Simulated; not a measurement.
CsAu: how much do the potentials matter?

CsAu in the CsCl structure, in a typed cell, not relaxed.

```
CELL_PARAMETERS angstrom
4.35000 0.00000 0.00000
0.00000 4.35000 0.00000
0.00000 0.00000 4.35000
ATOMIC_POSITIONS crystal
Cs 0.00000 0.00000 0.00000
Au 0.50000 0.50000 0.50000
```

Method (development build): PBE; k mesh 4×4×4; fixed occupations; no spin. Phonons (linear response) are harmonic and in cm⁻¹; i marks an unstable mode. Zone-centre lists hold the optical modes without the non-analytic term.

Caveats: coarse k mesh; the program warns that the mesh is coarse for the field response.

The reference is the run on all-electron PAW datasets (no frozen core) at 290 eV and 41.16 Å³ an atom: top Γ mode (cm⁻¹) 47; lowest mode at q = [0.5, 0.5, 0.5] (cm⁻¹) 30; top mode at q = [0.5, 0.5, 0.5] (cm⁻¹) 55; mean ε∞ 4.82; mean Born charge of Cs (e) 1.28.

**Question.** The same calculation was made on the program generated PAW, the program hand-made PAW, JTH PAW, PseudoDojo norm-conserving, GBRV ultrasoft, norm-conserving. How far do the results move?

**Answer.** 
```csv
potentials,cutoff (eV),top Γ mode (cm⁻¹),"lowest mode at q = [0.5, 0.5, 0.5] (cm⁻¹)","top mode at q = [0.5, 0.5, 0.5] (cm⁻¹)",mean ε∞,mean Born charge of Cs (e)
The program generated PAW,420,47,30,55,4.81,1.28
The program hand-made PAW,617,47,30,55,4.81,1.28
JTH PAW,1200,48,31,55,4.80,1.28
PseudoDojo norm-conserving,1034,47,30,54,4.81,1.28
GBRV ultrasoft,544,47,30,55,4.81,1.28
Norm-conserving,1034,47,30,55,4.82,1.28
```

The largest move among the frequencies in the table is 0.9 cm⁻¹, in the top Γ mode on JTH PAW.
